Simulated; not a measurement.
Method: DFT PBE, scalar-relativistic, plane waves, PAW. All cells share a 420 eV cutoff and Γ-centred k meshes spaced at most about 0.3 Å⁻¹ (about 0.25 or finer for metals, 2π included). No spin polarisation in the final relaxations.

All energies are static (0 K, no zero-point motion).

Two forms of Ti4N3O were relaxed alike.

A.

```
Ti N O
1.0
     5.78211    0.00000    0.00000
    -2.89105    5.00745    0.00000
     0.00000    0.00000    2.71859
Ti N O
4 3 1
Cartesian
  0.0000 0.0000 0.0000
  -1.3926 2.5343 0.0000
  0.0000 4.9464 0.0000
  1.3926 2.5343 0.0000
  1.4419 4.1708 1.3593
  -1.4419 4.1708 1.3593
  0.0000 1.6734 1.3593
  2.8911 1.6692 1.3593
```

B.

```
Ti N O
1.0
     3.01115    0.00000    0.00000
     0.00000    3.01115    0.00000
     0.00000    0.00000    8.51990
Ti N O
4 3 1
Direct
  0.00000 0.00000 0.00000
  0.50000 0.50000 0.25994
  0.00000 0.00000 0.50000
  0.50000 0.50000 0.74006
  0.00000 0.00000 0.24834
  0.50000 0.50000 0.50000
  0.00000 0.00000 0.75166
  0.50000 0.50000 0.00000
```

Question: Which form is favoured at zero pressure, and by what margin per atom?

Answer: B is lower, by 206 meV/atom. A has N and O ordered on tungsten carbide sites, space group P-6m2 (No. 187), 9.8 Å³/atom and no gap on its mesh; B has N and O ordered on rock salt sites, space group P4/mmm (No. 123), 9.7 Å³/atom and no gap. In A, Ti on a site of symmetry -6m2 is surrounded by 6 N at 2.16 Å, 2 Ti at 2.72 Å and 6 Ti at 2.89 Å; around N lie 6 Ti at 2.13–2.16 Å, 2 N at 2.72 Å, 4 N at 2.88–2.90 Å and 2 O at 2.89 Å; O has 6 Ti at 2.20 Å, 2 O at 2.72 Å and 6 N at 2.89 Å; 1 more site not described. In B, around Ti on a site of symmetry 4/mmm lie 2 N at 2.12 Å and 4 O at 2.13 Å; N on a site of symmetry 4mm is surrounded by 6 Ti at 2.12–2.14 Å; O is surrounded by 6 Ti at 2.13–2.21 Å; 3 more sites not described. Both come from invented guesses.

With atoms moved at random, P4/mmm came back. Other cells relaxed within their symmetry can be saddle points.

Run times: of two of the runs behind this (PBE cell relaxation; inputs of 8 atoms), the shorter took 2 min of wall time and the longer 3 min, on one thread of Intel Xeon at 2.7 GHz. Launch command: `dft run input.yaml --threads 1 --pin off --max-ram 2560MiB --backend cpu --events-out ev --progress --plain --runs-dir out`. The hosts were shared, so the times are rough. The program was a development build.
